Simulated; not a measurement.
# NaInCl2 single point

The input, for the program (plane waves, PAW):

```yaml
crystal:
  lattice:
    - [4.136115, -0.005795, -0.096051]
    - [-2.073076, 3.545388, 0.041637]
    - [-2.238117, 1.170795, 7.0432]
  atoms:
    - { symbol: Na, position: [0.49673, 0.462962, 0.506755] }
    - { symbol: Cl, position: [0.181916, 0.74084, 0.762352] }
    - { symbol: Cl, position: [0.666829, 0.197701, 0.211958] }
    - { symbol: In, position: [0.098535, 0.038843, 0.96316] }
kpoints:
  mp_grid: { grid: [5, 5, 3], shift: [0.0, 0.0, 0.5] }
magnetization:
  spin_polarized: false
scf:
  occupations: { method: fermi_dirac }
  lower_state_search: "off"
  max_iter: 200
hamiltonian:
  pseudopotentials: { kind: paw }
  xc: pbesol
basis:
  ecutwfc: 420
  fft_grid_basis: typed
output:
  forces: true
  stress: true
  eigenvalues: true
  bader: true
  populations: true
  elf: true
  write_potential: true
  volumetric_format: npy
  dos:
    e_range: [-12, 8]
    de: 0.05
    projected: { site_lists: { Cl: [Cl], In: [In], Na: [Na] } }
checkpoint:
  read: saved_state
```

The saved state is an earlier solution for the same cell, perhaps on another mesh. 

Excerpt of what it printed:

```
SCF iter   1: F=—  Δρ=3.50e-4  dr2=1.76e-4
SCF iter   2: F=—  Δρ=1.80e-4  dr2=3.59e-5
SCF iter   3: F=—  Δρ=5.27e-5  dr2=4.09e-6
SCF iter   4: F=—  Δρ=1.51e-5  dr2=3.55e-7
SCF iter   5: F=-9126.2930 eV  Δρ=4.93e-6  dr2=2.48e-8
Free energy (F): -9126.2930 eV
Harris-Foulkes:  -9126.2930 eV  (|F-HF|=4.82e-8)
Internal energy: -9126.2923 eV  (E = F + TS)
E sigma→0 (E₀):  -9126.2926 eV
Entropy (-TS):   -0.0007 eV (-0.175 meV/atom)
Fermi energy:    6.2548 eV
--- Forces (eV/Å), atoms counted from 1 ---
  atom   1  Na    -0.0625    -0.0287    -0.3318
  atom   2  Cl     1.3941    -0.5974    -2.6804
  atom   3  Cl     1.2504     0.7131     2.2855
  atom   4  In    -2.5820    -0.0870     0.7267
--- Stress (GPa, compression-positive) ---
        9.2896      -1.8372       0.5726
       -1.8372       7.7671       3.3444
        0.5726       3.3444       7.8055
  P = ⅓ Tr σ = 8.2874 GPa (82.874 kbar)
--- Löwdin populations: 4 sites ---
  site symbol       q [e]
     0     Na      8.3206
     1     Cl      7.3041
     2     Cl      7.3591
     3     In     12.8939
  spilling = 0.0034 (of n_electrons = 36.0000)
--- Bader charges: 4 sites ---
  site symbol  charge [e]  shift [e]
     0     Na      0.8711     0.0001
     1     Cl     -0.7964     0.0006
     2     Cl     -0.7852     0.0005
     3     In      0.7106     0.0010
```

Origin: a cell with some sites substituted, so it need not be a known compound. Caveats: atoms or cell far from equilibrium.

Cost: the run behind this (4 atoms in its input) took 35 s (wall time) on 2 threads (processor not recorded). The program was a development build.
